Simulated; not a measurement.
Method: DFT PBE, scalar-relativistic, plane waves, PAW. Settings: cutoff 420 eV, Γ-centred meshes spaced at most about 0.3 Å⁻¹, and about 0.25 Å⁻¹ or finer for metals (2π included), Gaussian smearing. No spin polarisation.

Each guess is relaxed in cell and atoms at zero pressure, on a coarse mesh first where it starts far from rest and then on a converged one. The steps can't lower the symmetry of the start, but it can rise. Energies are static (0 K, no zero-point motion).

Two unrelaxed guesses for LaF₅:

Guess 1.

```
CELL_PARAMETERS angstrom
0.00000 3.50827 3.50827
3.50827 0.00000 3.50827
3.50827 3.50827 0.00000
ATOMIC_POSITIONS crystal
La 0.00000 0.00000 0.00000
F 0.12500 0.62500 0.62500
F 0.62500 0.62500 0.62500
F 0.62500 0.12500 0.62500
F 0.62500 0.62500 0.12500
F 0.25000 0.25000 0.25000
```

Guess 2.

```
CELL_PARAMETERS angstrom
4.14271 0.00000 0.00000
0.00000 4.14271 0.00000
0.00000 0.00000 5.90821
ATOMIC_POSITIONS crystal
La 0.00000 0.00000 0.50000
F 0.50000 0.50000 0.69425
F 0.50000 0.50000 0.30575
F 0.50000 0.50000 0.84641
F 0.50000 0.50000 0.15359
F 0.50000 0.50000 0.00000
```

Question: Which guess leads to the lower structure, and by how much?

Answer: Guess 1 ends lower, by 0.63 eV/atom. Guess 1: F-43m at 14.4 Å³/atom → F-43m at 11.6 Å³/atom; Guess 2: P4/mmm at 16.9 Å³/atom → P4/mmm at 18.9 Å³/atom. Counting F atoms around La (those within 1.25 times the shortest such distance or 1.15 times the sum of covalent radii, 1.27 where that leaves under three), the end of guess 1 has La 16 and the end of guess 2 has La 8. End of guess 1. Conventional cell: a = 6.521 Å. La has 16 F at 2.70–2.82 Å; around F on a site of symmetry 3m lie 6 F at 2.29–2.32 Å, 3 La at 2.70 Å and 3 F at 2.70 Å; F on a site of symmetry -43m has 12 F at 2.70 Å and 4 La at 2.82 Å. End of guess 2. Conventional cell: a = 3.295 Å, c = 10.432 Å. La is surrounded by 8 F at 2.59 Å and 4 La at 3.30 Å; F on a site of symmetry 4mm is surrounded by 1 F at 2.25 Å, 1 F at 2.42 Å and 4 La at 2.59 Å; around F on a second site of symmetry 4mm lie 1 F at 1.67 Å and 1 F at 2.42 Å (long against covalent radii, as for large ions); 1 more site not described.

Ends held by symmetry can be saddle points. Neither end is the lowest form computed: that has space group P-6m2 (No. 187) and lies 76 meV/atom below the better end. No dispersion correction is applied, so the spacing and binding between layers, chains or molecules are poorly described (P4/mmm), and this can change margins and order among such cells. Some structure types and database cells were kept out of the candidates from the start, so a known form may be missing.
